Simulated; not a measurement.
# Computed properties of Al3BSb4 (ordering on zincblende)

All numbers come from an electronic-structure code. The calculation is spin-unpolarised, and the structure need not be a phase that has been made.

Structure: Al3BSb4, ordered on the zincblende lattice (Amm2) with 8 atoms a cell, at its r2SCAN minimum. Around B lie 4 Sb at 2.36–2.48 Å; around Al lie 4 Sb at 2.59–2.71 Å; around Al lie 4 Sb at 2.59–2.66 Å; around Sb lie 2 B at 2.48 Å and 2 Al at 2.71 Å; around Sb lie 1 B at 2.36 Å and 3 Al at 2.65–2.66 Å; around Sb lie 4 Al at 2.59 Å.

Space group Amm2 (No. 38). a = 4.198 Å, b = 8.447 Å, c = 11.989 Å, α = 90.00°, β = 90.00°, γ = 90.00°
```csv
atom,site,symmetry,x,y,z
B,2a,mm2,0.0000,0.5000,0.4985
Al,4e,m..,0.5000,0.7495,0.2504
Al,2a,mm2,0.0000,0.5000,0.9977
Sb,2b,mm2,0.5000,0.5000,0.6086
Sb,4d,m..,0.0000,0.2285,0.8850
Sb,2b,mm2,0.5000,0.5000,0.1244
```

Relaxed lattice by functional, symmetry kept:

| functional | k mesh | a (Å) | b (Å) | c (Å) | volume (Å³/atom) |
| --- | --- | --- | --- | --- | --- |
| PBE | 6×4×4 | 4.223 | 8.505 | 12.069 | 27.09 |
| r2SCAN | 6×4×4 | 4.198 | 8.447 | 11.989 | 26.57 |

Band edges at fixed r2SCAN geometry:
```tsv
level	k mesh	gap (eV)	kind	edges	least direct gap (eV)	rough cost
PBE	6×4×4	0	–	–	–	60 core-seconds
r2SCAN	6×4×4	0.03	direct	Γ	0.03	50 core-seconds
HSE06	4×2×2	0.41	direct	Γ	0.41	5 core-minutes
```
All runs use a smearing of 0.02 eV.
Wave cutoffs: 420 eV, 500 eV (r2SCAN). Gaps under 0.1 eV (r2SCAN) can't be told from a closed one: the bands may be in normal order or already inverted, which a gap's size doesn't show.
Costs come from shared machines and give only the order; PBE's includes the band path. The runs had 4 threads of Arm Neoverse V2, with other jobs on the host.

The HSE06 gap is direct at Γ: 0.41 eV. With r2SCAN, at Γ the top three valence levels group as 1+1+1 from the top, spread over 162 meV.

The levels disagree on the kind of gap: direct with r2SCAN, HSE06; zero gap with PBE.

Spin-orbit coupling is left out, which matters wherever the heavy atoms make up the band edges.

The meshes of the hybrids are coarse, so their gaps aren't converged to the digits shown.

The splittings at Γ are without spin-orbit coupling, which exceeds them in such compounds, regroups them and changes the shifts of the gap.
